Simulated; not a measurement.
All numbers below come from DFT PBE, scalar-relativistic, plane waves, PAW. All cells share a 420 eV cutoff and Γ-centred k meshes spaced at most about 0.3 Å⁻¹ (about 0.25 or finer for metals, 2π included). No spin polarisation.

Each guess is relaxed in cell and atoms at zero pressure, on a coarse mesh first where it starts far from rest and then on a converged one. The steps can't lower the symmetry of the start, but it can rise. Energies are static (0 K, no zero-point motion).

Two unrelaxed guesses for SiSn2:

A.

```cif
data_structure
_symmetry_space_group_name_H-M 'P-6m2'
_symmetry_Int_Tables_number 187
_cell_length_a 3.2352
_cell_length_b 3.2352
_cell_length_c 15.7409
_cell_angle_alpha 90.000
_cell_angle_beta 90.000
_cell_angle_gamma 120.000
_cell_volume 142.68
loop_
_atom_site_label
_atom_site_type_symbol
_atom_site_symmetry_multiplicity
_atom_site_Wyckoff_symbol
_atom_site_fract_x
_atom_site_fract_y
_atom_site_fract_z
_atom_site_occupancy
Si1 Si 2 g 0.00000 0.00000 0.66667 1
Sn1 Sn 2 h 0.33333 0.66667 0.83333 1
Sn2 Sn 1 d 0.33333 0.66667 0.50000 1
Sn3 Sn 1 a 0.00000 0.00000 0.00000 1
```

B.

```cif
data_structure
_symmetry_space_group_name_H-M 'P6_3/mmc'
_symmetry_Int_Tables_number 194
_cell_length_a 3.2352
_cell_length_b 3.2352
_cell_length_c 15.7409
_cell_angle_alpha 90.000
_cell_angle_beta 90.000
_cell_angle_gamma 120.000
_cell_volume 142.68
loop_
_atom_site_label
_atom_site_type_symbol
_atom_site_symmetry_multiplicity
_atom_site_Wyckoff_symbol
_atom_site_fract_x
_atom_site_fract_y
_atom_site_fract_z
_atom_site_occupancy
Si1 Si 2 c 0.66667 0.33333 0.75000 1
Sn1 Sn 4 f 0.66667 0.33333 0.08333 1
```

Task: Which guess leads to the lower structure, and by how much?

Result: B ends lower, by 11 meV/atom. A: P-6m2 at 23.8 Å³/atom → P-6m2 at 23.9 Å³/atom; B: P6_3/mmc at 23.8 Å³/atom → P6_3/mmc (2H molybdenite type) at 24.0 Å³/atom. Counting Si atoms around Sn (those within 1.25 times the shortest such distance or 1.15 times the sum of covalent radii; the shortest distance is added where it is long for a bond; a slash parts the counts of unlike sites), the end of A has Sn 3 from 3.0 Å/6 from 3.1 Å/2+12 from 5.3 Å and the end of B has Sn 3 from 3.0 Å. End of A. Conventional cell: a = 3.271 Å, c = 15.488 Å. Si is surrounded by 6 Sn at 3.02–3.09 Å and 6 Si at 3.27 Å; Sn on a site of symmetry -6m2 has 6 Sn at 3.27 Å and 6 Sn at 3.49 Å; Sn on a second site of symmetry -6m2 has 6 Si at 3.09 Å and 6 Sn at 3.27 Å; 1 more site not described. End of B. Conventional cell: a = 3.270 Å, c = 15.551 Å. Si is surrounded by 6 Sn at 3.04 Å and 6 Si at 3.27 Å; Sn is surrounded by 3 Si at 3.04 Å, 6 Sn at 3.27 Å and 3 Sn at 3.55 Å.

Ends held by symmetry can be saddle points. Neither end is the lowest form computed: that has Si and Sn ordered on diamond sites, space group P-3m1 (No. 164) and lies 251 meV/atom below the better end. Even the lowest of the cells shown lies +0.36 eV/atom against the elements. The k mesh leaves some 4 meV/atom of noise in the energy of each metallic cell. No dispersion correction is applied, so the spacing and binding between layers, chains or molecules are poorly described (P6_3/mmc), and this can change margins and order among such cells. Some candidate types were left out of the draw beforehand, so a known form may be missing.
